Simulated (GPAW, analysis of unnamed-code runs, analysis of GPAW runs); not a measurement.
# Cr on the Ga site in GaP: charge-transition level, PBEsol (GPAW), part 2 of 6

Aim: the charge-transition level of the Cr on the Ga site in GaP, to be set beside the measurement. Set-up: PBEsol, plane waves 500 eV, 32-site cell, PBEsol lattice, k: the single point 1/4 1/4 1/4 then 2x2x2 shifted, dielectric constants 9.1 and 11.1 (handbook). The model is a cell of 32 host atoms with 1 Ga taken out and 1 Cr put in. The level is the Fermi energy at which two charge states have equal formation energy, after a correction for the images of the charge. A local or semilocal functional is the cheapest first rung.

GPAW 26.7.0; PBEsol, plane waves 500 eV, 32-site cell, PBEsol lattice, k: the single point 1/4 1/4 1/4 then 2x2x2 shifted, dielectric constants 9.1 and 11.1 (handbook).

So far: Starting point; Relaxation, charge +1.

## (2) Relaxation, charge +1 (continued)

Level of this step: GPAW plane-wave PAW DFT, PBEsol; relaxation of all atoms of a defect supercell (GPAW).

Step by step:

```tsv
step	energy less that of the first step (eV)
0	0.0000
1	-0.3246
2	-0.7532
3	-0.7711
4	-0.8092
5	-0.8148
6	-0.8192
7	-0.8217
8	-0.8239
9	-0.8247
10	-0.8254
11	-0.8260
12	-0.8267
13	-0.8271
14	-0.8274
15	-0.8276
16	-0.8277
```

The atoms that moved most (Å):

```tsv
atom	dx	dy	dz	length
P19	-0.071	0.068	-0.100	0.141
P28	-0.079	-0.095	0.026	0.126
P22	0.090	0.041	0.077	0.125
P23	0.055	-0.030	-0.097	0.115
Ga9	-0.014	0.017	0.059	0.063
Ga4	-0.011	0.037	-0.049	0.062
Ga2	-0.038	-0.030	-0.037	0.061
P24	-0.005	0.012	-0.054	0.056
```

The relaxed structure:

```xyz
32
Lattice="-5.4810 5.4810 -5.4810 5.4810 5.4810 5.4810 5.4810 -5.4810 -5.4810" Properties=species:S:1:pos:R:3 pbc="T T T"
Ga    0.0003    0.0005    0.0169
Ga    5.4809   -2.7629   -2.7456
Ga    5.4770    0.0031   -0.0233
Ga    5.4735    2.7560    2.7369
Ga    2.7361   -2.7422   -5.4815
Ga    2.7550    0.0030   -2.7403
Cr    2.7373    2.7367   -0.0032
Ga    2.7576    5.4741    2.7320
Ga   -0.0080   -0.0069   -5.4652
Ga   -0.0033    2.7566   -2.7401
Ga    0.0010    5.4737   -0.0214
Ga    5.4765    2.7204   -2.7408
Ga   -2.7430    2.7402   -5.4873
Ga   -2.7623    5.4841   -2.7455
Ga    2.7370    2.7377   -5.4815
Ga    2.7182    5.4738   -2.7410
P     4.1007   -4.1189   -4.1087
P     4.1135   -1.3765   -1.3795
P     4.0552    1.4211    1.3142
P     4.1112    4.1131    4.1156
P     1.3712   -1.3672   -4.1065
P     1.4184    1.4221   -1.3193
P     1.4208    4.0523    1.3143
P     6.8568    1.3636   -1.3795
P    -1.3701    1.3747   -4.1105
P    -1.3814    4.1140   -1.3768
P     4.1141    1.3627   -4.1195
P     4.0538    4.0534   -1.3204
P    -4.1168    4.1032   -4.1093
P     1.3614    1.3632   -6.8460
P     1.3606    4.1129   -4.1197
P     1.3625    6.8538   -1.3784
```

Neighbours of Cr7 at the end:

```tsv
atom	distance (Å)
P22	2.280
P23	2.280
P28	2.281
P19	2.281
Ga6	3.868
Ga14	3.870
Ga8	3.870
Ga9	3.870
Ga1	3.870
Ga11	3.870
Ga3	3.870
Ga16	3.871
Ga2	3.872
Ga4	3.872
Ga12	3.873
Ga10	3.873
```

Read from the output:

| Property | Result |
| --- | --- |
| total moment | 2.000 μB |

First to last step the energy falls by 0.828 eV; the largest move, 0.14 Å, is that of P19. Judged within 0.08 Å, the space group went from P1 to I-43m.

## (3) Single point, charge +1

The relaxed structure is kept, and the final numbers are taken at the final level and k-points.

This step: GPAW plane-wave PAW DFT, PBEsol; single point of a defect supercell.

The input, run.py:

```python
import numpy as np
from ase.io import read, write
from ase.parallel import parprint, world
from gpaw import GPAW, PW
from gpaw import setup_paths

setup_paths.insert(0, '.')
atoms = read('POSCAR')
magmoms = np.zeros(len(atoms))
magmoms[[6]] = 2 / 1
atoms.set_initial_magnetic_moments(magmoms)
calc = GPAW(mode=PW(500),
            xc='PBEsol',
            kpts={'size': (2, 2, 2), 'gamma': False},
            charge=1,
            occupations={'name': 'fermi-dirac', 'width': 0.01, 'fixmagmom': True},
            nbands=74,
            convergence={'density': 1e-05, 'bands': 71},
            maxiter=150,
            symmetry={'point_group': False},
            txt='gpaw.txt')
atoms.calc = calc
energy = atoms.get_potential_energy()
forces = atoms.get_forces()
parprint(f'Energy: {energy:.6f} eV, largest force {np.linalg.norm(forces, axis=1).max():.4f} eV/A')
calc.write('gs.gpw')
write('final.xyz', atoms)
parprint('Moments:', atoms.get_magnetic_moments().round(3))
for s in range(calc.get_number_of_spins()):
    parprint('Levels (eV), spin', s, calc.get_eigenvalues(kpt=0, spin=s)[-16:].round(3))
field = calc.get_electrostatic_potential()
if world.rank == 0:
    np.save('potential.npy', field)
field = calc.get_pseudo_density()
if world.rank == 0:
    np.save('density.npy', field)
field = calc.get_pseudo_density(spin=0) - calc.get_pseudo_density(spin=1)
if world.rank == 0:
    np.save('spin.npy', field)
```

The input, POSCAR:

```
Ga Cr Ga P 
 1.0000000000000000
    -5.4810105820480155    5.4810105820480164   -5.4810105820480164
     5.4810105820480164    5.4810105820480164    5.4810105820480164
     5.4810105820480164   -5.4810105820480182   -5.4810105820480173
 Ga  Cr  Ga  P  
   6   1   9  16
Direct
 -0.0014933578174085  0.0000732729838755 -0.0015089808487306
 -0.0015734297299571  0.2479514187495314  0.7504558736799685
  0.0024011338425624  0.4999129565584912  0.5017570617373980
  0.0017467006962833  0.7507298514396396  0.2496422392398898
[... 2 atom lines left out ...]
  0.2499453147357557  0.4993579913829151  0.2500014458078262
  0.2501403380775281  0.7509302524393380  0.0023352810231607
  0.4979270143974501 -0.0013636353895173  0.4978295323743810
[... 1 atom line left out ...]
  0.5012933315617398  0.4994296551744952  0.0020482335934124
[... 2 atom lines left out ...]
  0.7507329667410505  0.2482919800332686 -0.0015328441487630
[... 1 atom line left out ...]
  0.7493865754342776  0.7473121203990619  0.4980105893136343
[... 2 atom lines left out ...]
  0.0097552584873902  0.4995764009229223  0.2500472539660555
[... 2 atom lines left out ...]
  0.2500802259877833  0.2591248728203163  0.2497427626728868
  0.2497736091741789  0.4992842376482801  0.0097177124916438
[... 4 atom lines left out ...]
  0.4902172099065764  0.7395721873401937  0.4902580773700936
[... 3 atom lines left out ...]
  0.7509743328140032  0.7495278468272824  0.2500313426667258
```

Launch:

```
> gpaw-setup -f PBEsol Cr Ga P
> OMP_NUM_THREADS=1 mpirun -n 4 gpaw python run.py > stdout
```

Output:

```text
__  _  _
 | _ |_)|_||  |
 |__||  | ||/\| - 26.7.0

Input parameters:
  mode=PW(ecut=500.0),
  charge=1,
  convergence={'density': 1e-05, 'bands': 71},
  kpts=MonkhorstPack(size=(2, 2, 2), gamma=False),
  maxiter=150,
  nbands=74,
  occupations=Occupations(name='fermi-dirac', width=0.01, fixmagmom=True),
  symmetry=Symmetry(point_group=False),
  xc=XC(name='PBEsol')

Diagonalizing LCAO Hamiltonian
Converting LCAO to pw mode

                                P
                              Ga

                                   Ga
                       Ga P
                           P   P
                            Cr
                   P            P
                Ga  Ga  P     Ga Ga
                     Ga            Ga P
            P             P  P
                           Ga
                 P             P
               Ga     P     Ga  Ga
                    Ga
                        P  P
                         Ga

Atoms  # Å, Bohr magnetons
|    | symbol |         x |         y |         z |    initial magnetic moments |
|----|--------|-----------|-----------|-----------|-----------------------------|
|  0 |     Ga |  0.000316 |  0.000487 |  0.016857 | ( 0.0000,  0.0000,  0.0000) |
|  1 |     Ga |  5.480905 | -2.762856 | -2.745608 | ( 0.0000,  0.0000,  0.0000) |
|  2 |     Ga |  5.477003 |  0.003053 | -0.023268 | ( 0.0000,  0.0000,  0.0000) |
|  3 |     Ga |  5.473476 |  2.756040 |  2.736893 | ( 0.0000,  0.0000,  0.0000) |
|  4 |     Ga |  2.736118 | -2.742151 | -5.481502 | ( 0.0000,  0.0000,  0.0000) |
|  5 |     Ga |  2.754954 |  0.003014 | -2.740284 | ( 0.0000,  0.0000,  0.0000) |
|  6 |     Cr |  2.737294 |  2.736679 | -0.003227 | ( 0.0000,  0.0000,  2.0000) |
|  7 |     Ga |  2.757635 |  5.474079 |  2.732035 | ( 0.0000,  0.0000,  0.0000) |
|  8 |     Ga | -0.008008 | -0.006940 | -5.465226 | ( 0.0000,  0.0000,  0.0000) |
|  9 |     Ga | -0.003320 |  2.756609 | -2.740102 | ( 0.0000,  0.0000,  0.0000) |
| 10 |     Ga |  0.001012 |  5.473747 | -0.021441 | ( 0.0000,  0.0000,  0.0000) |
| 11 |     Ga |  5.476481 |  2.720401 | -2.740785 | ( 0.0000,  0.0000,  0.0000) |
| 12 |     Ga | -2.743034 |  2.740183 | -5.487261 | ( 0.0000,  0.0000,  0.0000) |
| 13 |     Ga | -2.762286 |  5.484068 | -2.745483 | ( 0.0000,  0.0000,  0.0000) |
| 14 |     Ga |  2.737036 |  2.737690 | -5.481482 | ( 0.0000,  0.0000,  0.0000) |
| 15 |     Ga |  2.718231 |  5.473820 | -2.740971 | ( 0.0000,  0.0000,  0.0000) |
| 16 |      P |  4.100684 | -4.118866 | -4.108683 | ( 0.0000,  0.0000,  0.0000) |
| 17 |      P |  4.113479 | -1.376504 | -1.379527 | ( 0.0000,  0.0000,  0.0000) |
| 18 |      P |  4.055227 |  1.421141 |  1.314203 | ( 0.0000,  0.0000,  0.0000) |
| 19 |      P |  4.111164 |  4.113132 |  4.115567 | ( 0.0000,  0.0000,  0.0000) |
| 20 |      P |  1.371216 | -1.367241 | -4.106458 | ( 0.0000,  0.0000,  0.0000) |
| 21 |      P |  1.418417 |  1.422116 | -1.319269 | ( 0.0000,  0.0000,  0.0000) |
| 22 |      P |  1.420833 |  4.052331 |  1.314308 | ( 0.0000,  0.0000,  0.0000) |
| 23 |      P |  6.856802 |  1.363604 | -1.379519 | ( 0.0000,  0.0000,  0.0000) |
| 24 |      P | -1.370053 |  1.374717 | -4.110503 | ( 0.0000,  0.0000,  0.0000) |
| 25 |      P | -1.381407 |  4.113953 | -1.376832 | ( 0.0000,  0.0000,  0.0000) |
| 26 |      P |  4.114074 |  1.362660 | -4.119543 | ( 0.0000,  0.0000,  0.0000) |
| 27 |      P |  4.053827 |  4.053379 | -1.320392 | ( 0.0000,  0.0000,  0.0000) |
| 28 |      P | -4.116848 |  4.103154 | -4.109315 | ( 0.0000,  0.0000,  0.0000) |
| 29 |      P |  1.361361 |  1.363210 | -6.846039 | ( 0.0000,  0.0000,  0.0000) |
| 30 |      P |  1.360559 |  4.112864 | -4.119718 | ( 0.0000,  0.0000,  0.0000) |
| 31 |      P |  1.362496 |  6.853844 | -1.378353 | ( 0.0000,  0.0000,  0.0000) |

Unit cell  # Å
| periodic |         x |         y |         z |  lengths |     angles |
|----------|-----------|-----------|-----------|----------|------------|
|      yes | -5.481011 |  5.481011 | -5.481011 | 9.493389 | 109.471221 |
|      yes |  5.481011 |  5.481011 |  5.481011 | 9.493389 | 109.471221 |
|      yes |  5.481011 | -5.481011 | -5.481011 | 9.493389 | 109.471221 |

Number of symmetries: 1
Symmetry operations  # r_c * U_cc + t_c -> r_c
|   | kind |            matrix            |
|---|------|------------------------------|
| 0 |  E   |  1, 0, 0,  0, 1, 0,  0, 0, 1 |

BZ-sampling:
  Number of BZ points: 8
  Number of IBZ points: 4

  Monkhorst-Pack size: [2, 2, 2]
  Monkhorst-Pack shift: [0, 0, 0]

K-points  # in reciprocal-cell coordinates
|   |                                coordinates |     weight |
|---|--------------------------------------------|------------|
| 0 | (  0.25000000,  -0.25000000,  -0.25000000) | 0.25000000 |
| 1 | (  0.25000000,  -0.25000000,   0.25000000) | 0.25000000 |
| 2 | (  0.25000000,   0.25000000,  -0.25000000) | 0.25000000 |
| 3 | (  0.25000000,   0.25000000,   0.25000000) | 0.25000000 |

Plane wave coefficients: 16776
Cutoff: 500.0 eV

Spin-components: 2 (collinear spins)
Bands:           74
Projectors:      161
Spin-degeneracy: 1
Datatype:        complex128

Density:
  Valence electrons: 131.0
  Components: 2
  Grid points: [49 49 49]
  Charge: 1.0  # |e|

Potential:
  Grid points: [49 49 49]

species:
  Ga:
[...]
uniform background charge: 1.0  # electrons

xc functional:
  name: PBEsol with 2 nearest neighbor stencil

convergence criteria:
- Maximum integral of absolute [dens]ity change: 1e-05 electrons / valence electron
- Maximum [total energy] change in last 3 cyles: 0.0005 eV / valence electron
- Maximum integral of absolute [eigenst]ate change: 4e-08 eV^2 / valence electron
maximum number of iterations: 150

SCF iterations
|iter     | |      energy | eigst |  dens |  magmom |
|---------|-|-------------|-------|-------|---------|
|iter:   1| | -172.476062 | +0.10 |       |  +1.9882|
|iter:   2| | -169.577960 | -0.53 | -0.78 |  +1.9888|
|iter:   3| | -169.085424 | -1.87 | -0.86 |  +1.9894|
|iter:   4| | -167.414373 | -1.42 | -0.89 |  +1.9926|
|iter:   5| | -167.306596 | -1.44 | -1.10 |  +1.9960|
|iter:   6| | -167.250696 | -1.93 | -1.37 |  +1.9981|
|iter:   7| | -167.257424c| -2.43 | -1.68 |  +1.9998|
|iter:   8| | -167.251856c| -3.09 | -2.28 |  +1.9999|
|iter:   9| | -167.254459c| -3.39 | -2.58 |  +2.0000|
|iter:  10| | -167.256731c| -3.30 | -2.79 |  +2.0000|
|iter:  11| | -167.256167c| -3.38 | -2.89 |  +2.0000|
|iter:  12| | -167.256212c| -4.00 | -3.39 |  +2.0000|
|iter:  13| | -167.256237c| -4.16 | -3.77 |  +2.0000|
|iter:  14| | -167.256240c| -4.27 | -4.06 |  +2.0000|
|iter:  15| | -167.256241c| -4.26 | -4.35 |  +2.0000|
|iter:  16| | -167.256241c| -3.52 | -4.73 |  +2.0000|
|iter:  17| | -167.256241c| -3.58 | -4.98 |  +2.0000|
|iter:  18| | -167.256241c| -3.16 | -5.40c|  +2.0000|
|iter:  19| | -167.256241c| -3.20 | -5.62c|  +2.0000|
|iter:  20| | -167.256241c| -3.16 | -6.07c|  +2.0000|
|iter:  21| | -167.256241c| -3.26 | -6.31c|  +2.0000|
|iter:  22| | -167.256241c| -3.27 | -6.82c|  +2.0000|
|iter:  23| | -167.256241c| -3.35 | -7.02c|  +2.0000|
|iter:  24| | -167.256241c| -3.44 | -7.36c|  +2.0000|
|iter:  25| | -167.256241c| -3.51 | -7.60c|  +2.0000|
|iter:  26| | -167.256241c| -3.60 | -7.92c|  +2.0000|
|iter:  27| | -167.256241c| -3.70 | -8.26c|  +2.0000|
|iter:  28| | -167.256241c| -3.82 | -8.45c|  +2.0000|
|iter:  29| | -167.256241c| -3.93 | -8.59c|  +2.0000|
|iter:  30| | -167.256241c| -4.08 | -8.82c|  +2.0000|
|iter:  31| | -167.256241c| -4.20 | -9.07c|  +2.0000|
|iter:  32| | -167.256241c| -4.35 | -9.20c|  +2.0000|
|iter:  33| | -167.256241c| -4.46 | -9.69c|  +2.0000|
|iter:  34| | -167.256241c| -4.63 |-10.05c|  +2.0000|
|iter:  35| | -167.256241c| -4.75 |-10.32c|  +2.0000|
|iter:  36| | -167.256241c| -4.92 |-10.56c|  +2.0000|
|iter:  37| | -167.256241c| -5.05 |-10.88c|  +2.0000|
|iter:  38| | -167.256241c| -5.20 |-11.00c|  +2.0000|
|iter:  39| | -167.256241c| -5.35 |-11.34c|  +2.0000|
|iter:  40| | -167.256241c| -5.50 |-11.72c|  +2.0000|
|iter:  41| | -167.256241c| -5.63 |-11.95c|  +2.0000|
|iter:  42| | -167.256241c| -5.78 |-12.25c|  +2.0000|
|iter:  43| | -167.256241c| -5.95 |-12.33c|  +2.0000|
[...]
|iter:  50| | -167.256241c| -6.91 |-12.96c|  +2.0000|
|iter:  51| | -167.256241c| -7.04 |-13.26c|  +2.0000|
|iter:  52| | -167.256241c| -7.13 |-13.45c|  +2.0000|
|iter:  53| | -167.256241c| -7.15 |-13.41c|  +2.0000|
|iter:  54| | -167.256241c| -7.21 |-13.60c|  +2.0000|
|iter:  55| | -167.256241c| -7.43c|-13.45c|  +2.0000|

Converged in 55 steps
Energy contributions relative to reference atoms: (reference = -969809.922901)

Energy contributions:
  Kinetic:         269.567341
  Coulomb:        -256.972029
  Zero:              0.297753
  External:          0.000000
  Xc:             -180.149306
  Entropy:          -0.000000
  Spinorbit:         0.000000
  ----------------------------
  Free energy:    -167.256241
  Extrapolated:   -167.256241

dipole moment: (59.706515, 0.531144, -7.739813)  # |e|*Ang

Total magnetic moment: (0.000000, 0.000000, 2.000000)

Local magnetic moments
|        x |        y |         z |
|----------|----------|-----------|
| 0.000000 | 0.000000 |  0.006318 |  # Ga   0
| 0.000000 | 0.000000 |  0.006314 |  # Ga   1
| 0.000000 | 0.000000 |  0.006309 |  # Ga   2
| 0.000000 | 0.000000 |  0.006299 |  # Ga   3
| 0.000000 | 0.000000 | -0.000478 |  # Ga   4
| 0.000000 | 0.000000 |  0.006350 |  # Ga   5
| 0.000000 | 0.000000 |  1.968511 |  # Cr   6
| 0.000000 | 0.000000 |  0.006350 |  # Ga   7
| 0.000000 | 0.000000 |  0.006327 |  # Ga   8
| 0.000000 | 0.000000 |  0.006310 |  # Ga   9
[...]
Fermi levels: 4.537, 4.389
Eigenvalues  # (at kpt = [0.250, -0.250, -0.250])
| band index |      eig [eV] | occ [0-1] |      eig [eV] | occ [0-1] |
|------------|---------------|-----------|---------------|-----------|
|          0 |        -7.356 |     1.000 |        -7.360 |     1.000 |
|        ... |               |           |               |           |
|         57 |         3.178 |     1.000 |         3.299 |     1.000 |
|         58 |         3.497 |     1.000 |         3.512 |     1.000 |
|         59 |         3.507 |     1.000 |         3.513 |     1.000 |
|         60 |         3.508 |     1.000 |         3.514 |     1.000 |
|         61 |         3.592 |     1.000 |         3.588 |     1.000 |
|         62 |         3.837 |     1.000 |         3.931 |     1.000 |
|         63 |         3.895 |     1.000 |         3.933 |     1.000 |
|         64 |         3.897 |     1.000 |         5.443 |     0.000 |
|         65 |         4.148 |     1.000 |         5.632 |     0.000 |
[...]
|         69 |         6.463 |     0.000 |         6.573 |     0.000 |
|         70 |         7.250 |     0.000 |         7.275 |     0.000 |
|         71 |         7.305 |     0.000 |         7.308 |     0.000 |
|         72 |         7.307 |     0.000 |         7.310 |     0.000 |
|         73 |         7.404 |     0.000 |         7.447 |     0.000 |

Gap: 0.794 eV
Transition (v -> c):
  (s=0, k=3, n=65, [0.25, 0.25, 0.25]) -> (s=0, k=0, n=66, [0.25, -0.25, -0.25])
Direct/indirect transitions are different
Direct gap: 0.896 eV
Transition at: (s=0, k=0, n=65, [0.25, -0.25, -0.25])

Forces  # eV/Ang
|        x |        y |        z |
|----------|----------|----------|
[...]
|  0.04567 |  0.04880 | -0.04528 |  # P   27
| -0.01781 |  0.04439 |  0.01980 |  # P   28
| -0.01161 | -0.02024 | -0.04644 |  # P   29
| -0.01853 |  0.01321 |  0.04886 |  # P   30
| -0.01280 | -0.04244 | -0.01063 |  # P   31

# Writing to gs.gpw (mode='')
```

Numbers from this step:

| Quantity | Value |
| --- | --- |
| total moment | 2.000 μB |

(Continued in part 3 of 6.)

[Logs are printed without paths, hosts, clocks, repeated set-up lines and the standing remarks that a program may print on its own settings, such as how far it seeks lower states.]

[Hosts, paths, dates, database ids (printed as entryN), source tags and the programs' standing remarks are cut or masked in the printed files.]

[For some hosts the program warned that the k-mesh of the response run may be too coarse for force constants and the static dielectric constant; such warnings are not shown here.]
